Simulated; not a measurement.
Structures of Zr$_{2}$B: which is lowest?

Plane-wave DFT with scalar-relativistic PAW potentials, cutoff 420 eV, Γ-centred meshes chosen by cell and gap, Gaussian smearing with energies taken to zero width. Every cell was relaxed (cell and atoms) in a run of its own, within the symmetry of its start. Functional: PBE.

Relaxed structures (starts from databases or built by putting these elements on another compound's sites):
A. P4_2/mnm, 6 atoms in the computed cell, a = 5.671 Å, c = 3.518 Å; sites (symmetry × multiplicity) Zr m.2m × 4, B m.mm × 2; start: built
B. R3m, 3 atoms in the computed cell, a = 3.430 Å, c = 16.235 Å; sites (symmetry × multiplicity) Zr 3m × 3 + 3m × 3, B 3m × 3; start: built
C. Cmcm, 6 atoms in the computed cell, a = 3.210 Å, b = 14.356 Å, c = 4.492 Å; sites (symmetry × multiplicity) Zr m2m × 4 + m2m × 4, B m2m × 4; start: built

Task: Rank them by energy. Could pressure change the order?

Result:
```tsv
structure	group	E − E(lowest) (meV/atom)	V (Å³/atom)	gap on mesh (eV)
A	P4_2/mnm	0.0	18.85	0.00
C	Cmcm	254	17.25	0.00
B	R3m	314	18.38	0.00
```

A is lowest, 254 meV/atom under C. C is denser by 1.60 Å³/atom, so pressure favours it: ΔE/ΔV, with ΔE in eV and 1 eV/Å³ = 160.2 GPa, gives about 25 GPa for equal enthalpy if both cells were rigid; at such pressures compression changes ΔV much, so this is a scale only. Other structures may lie lower than all of these, and vibrations aren't counted.

Cost: 3 timed runs behind this (PBE cell relaxation; inputs of 3 to 6 atoms) needed 3.2 to 8.6 min of wall time each, on one thread (processor not recorded). Launch command: `dft run input.yaml --threads 1 --pin off --max-ram 2560MiB --backend cpu --events-out ev --progress --plain --runs-dir out`. The program was a development build.
